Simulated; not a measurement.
input.yaml

```yaml
crystal:
  lattice:
    - [0.0, 1.9393681584, 1.9393681584]
    - [1.9393681584, 0.0, 1.9393681584]
    - [1.9393681584, 1.9393681584, 0.0]
  atoms:
    - { symbol: Pd, position: [0.0, 0.0, 0.0] }
hamiltonian:
  xc: pbesol
  pseudopotentials:
    kind: paw_fr
    paw:
      Pd: "pseudopotentials/Pd.paw"
basis:
  ecutwfc: 420
  fft_grid_basis: typed
kpoints:
  mp_grid: { grid: [14, 14, 14], shift: [0, 0, 0] }
magnetization:
  noncollinear: true
  spin_orbit: true
scf:
  occupations: { method: fermi_dirac, width: 0.1 }
```

Terminal output

```
Warning: the record states the generating functional pbe (its physics header spells it `PBE`), which answers neither for hamiltonian.xc's functional nor for the pbesol family's — results may be inconsistent (PPs are generated against a specific XC)
Engine: dft, aarch64-unknown-linux-gnu
Pseudopotentials: kind: paw_fr
Pseudopotential: Pd, paw_fr, valence charge 18, recommended cutoff 420 eV (normal) 
Functional definition: PBEsol
  exchange = pbesol_x
  correlation = pbesol_c
non-collinear run that drives no moment, with spin-orbit: no starting moment large enough to seed its density (crystal.atoms[].spin), no starting occupations that ask for one, no magnetisation constraint and no magnetic field, so the semilocal B_xc is pinned to zero
Crystal: 1 atoms, lattice volume = 14.589 Å³
Basis set: ecut = 420 eV, 283 PW (Γ)
Bands: 26, of which v1, the nominal top of the filled ones, is band 18 counted from 1 (17 counted from 0)
Symmetry: 48 space group operations + 48 with time reversal
Magnetic group: BNS 225.117 (UNI 1619), of the structure as read, at distance tolerance 2.4e-5 Å
k-points: 104 of 2744
Projection manifold: j_resolved (fully-relativistic pseudo-atomic orbitals)
Non-local potential: Pd, projectors of the file, l = 0: 2, l = 1: 4, l = 2: 4, l = 3: 2
PAW form: soft (Blöchl's): semilocal exchange-correlation on the pseudo side does not see the compensation charge
PAW frozen core: Pd, regenerated for the run's functional, and the local potential with it (the file was generated under x = pbe(κ = 0.804, μ = 0.2195149727645171), c = pbe(β = 0.06672455060314922))
PAW one-centre angular grid: Pd, 590 points (default); XC on 64 Gauss nodes
Initial density: superposition of atomic densities (chi_scale 0.1, normalization cell)
Initial wavefunctions: pseudopotential atomic-orbital guess
Functional: x = pbesol(κ = 0.804, μ = 0.12345679012345678), c = pbesol(β = 0.046)
SCF iter   1: F=—  HF=-6909.844652 eV  |F-HF|=—  |Δ(HF+E_count)|=         —  Δρ=1.68e-1  dr2=4.09e0  dr2_m=0.00e0 (ungated)  ethr=3.10e-3  |M|=0.00e0 ∫|m|=0.00e0 μB  |m|>n=0.0e0 m-floor=0.0e0 τ_xc=0.0e0  β_m=0.30  ⟨swp⟩=6.0  Hψ=6250  notcnv=0  defer=54
SCF iter   2: F=—  HF=-6909.098981 eV  |F-HF|=—  |Δ(HF+E_count)|=   7.46e-1  Δρ=9.96e-2  dr2=1.43e0  dr2_m=0.00e0 (ungated)  ethr=3.10e-3  |M|=0.00e0 ∫|m|=0.00e0 μB  |m|>n=0.0e0 m-floor=0.0e0 τ_xc=0.0e0  β_m=0.51  ⟨swp⟩=2.5  Hψ=2670  notcnv=0  defer=244
SCF iter   3: F=—  HF=-6908.707530 eV  |F-HF|=—  |Δ(HF+E_count)|=   3.91e-1  Δρ=1.78e-2  dr2=1.80e-2  dr2_m=0.00e0 (ungated)  ethr=3.10e-3  |M|=0.00e0 ∫|m|=0.00e0 μB  |m|>n=0.0e0 m-floor=0.0e0 τ_xc=0.0e0  β_m=0.69  ⟨swp⟩=2.1  Hψ=2119  notcnv=0  defer=244
SCF iter   4: F=—  HF=-6908.709791 eV  |F-HF|=—  |Δ(HF+E_count)|=   2.26e-3  Δρ=1.30e-3  dr2=2.01e-4  dr2_m=0.00e0 (ungated)  ethr=1.00e-4  |M|=0.00e0 ∫|m|=0.00e0 μB  |m|>n=0.0e0 m-floor=0.0e0 τ_xc=0.0e0  β_m=0.84  ⟨swp⟩=2.1  Hψ=2878  notcnv=0  defer=256
SCF iter   5: F=—  HF=-6908.709842 eV  |F-HF|=—  |Δ(HF+E_count)|=   5.10e-5  Δρ=6.55e-4  dr2=5.34e-5  dr2_m=0.00e0 (ungated)  ethr=1.12e-6  |M|=0.00e0 ∫|m|=0.00e0 μB  |m|>n=0.0e0 m-floor=0.0e0 τ_xc=0.0e0  β_m=0.88  ⟨swp⟩=2.8  Hψ=2156  notcnv=0  defer=256
SCF iter   6: F=—  HF=-6908.709835 eV  |F-HF|=—  |Δ(HF+E_count)|=   7.53e-6  Δρ=1.48e-4  dr2=2.63e-6  dr2_m=0.00e0 (ungated)  ethr=2.97e-7  |M|=0.00e0 ∫|m|=0.00e0 μB  |m|>n=0.0e0 m-floor=0.0e0 τ_xc=0.0e0  β_m=0.94  ⟨swp⟩=2.5  Hψ=1780  notcnv=0  defer=256
SCF iter   7: F=-6908.709835 eV  HF=-6908.709835 eV  |F-HF|=2.23e-8  |Δ(HF+E_count)|=   1.81e-7  Δρ=2.17e-5  dr2=5.50e-8  dr2_m=0.00e0 (ungated)  ethr=5.56e-10  |M|=0.00e0 ∫|m|=0.00e0 μB  |m|>n=0.0e0 m-floor=0.0e0 τ_xc=0.0e0  ⟨swp⟩=1.2  Hψ=3932  notcnv=0
SCF 1 converged in 7 iterations: F = -6908.709835 eV  dr2 = 5.50e-8
SCF converged after 7 iterations
Magnetization: |M| = 0.0000 μB,  M = (+0.0000, +0.0000, +0.0000) μB
Absolute magnetization: 0.0000 μB (∫|m|)
  site 0: m = (+0.0000, +0.0000, +0.0000) μB, |m| = 0.0000 μB  (R = 1.13 Å)
Free energy (F): -6908.709835 eV
Harris-Foulkes:  -6908.709835 eV  (|F-HF|=2.23e-8)
Internal energy: -6908.642163 eV  (E = F + TS)
E sigma→0 (E₀):  -6908.675999 eV
Entropy (-TS):   -0.067672 eV (-67.672 meV/atom)
Fermi energy:    19.990629 eV
--- Per-component energies (eV) ---
  E_band       = -135.215136
  E_kinetic    = 513.476539
  E_local      = -1731.909031  (includes V_loc(G=0)·N_el)
  E_nonlocal   = 218.007376
  E_hartree    = 702.780814
  E_xc         = -167.807553
  E_vxc        = -211.343235  (∫ρ·V_xc dr)
  E_paw        = -3686.075489  (= ΣΔE_a)
  E_vpaw       = -328.995717  (= ΣTr[D̂ρ^β])
  E_aug_tail   = 0.000216  (compensation charges beyond the density's cutoff)
  E_ewald      = -2757.419441
  E_core_change = 0.304406  (= ΣΔE_core)
  E_smearing   = -0.067672  (= −TS)
  E_closure    = 0.000000  (closes the sum)
  Σ components = -6908.709835   (vs F -6908.709835, Δ=0.00e0)
```

Time and hardware: a run of the calculation behind this took 2.4 s (wall time) on 4 threads (processor not recorded). The program was a development build.
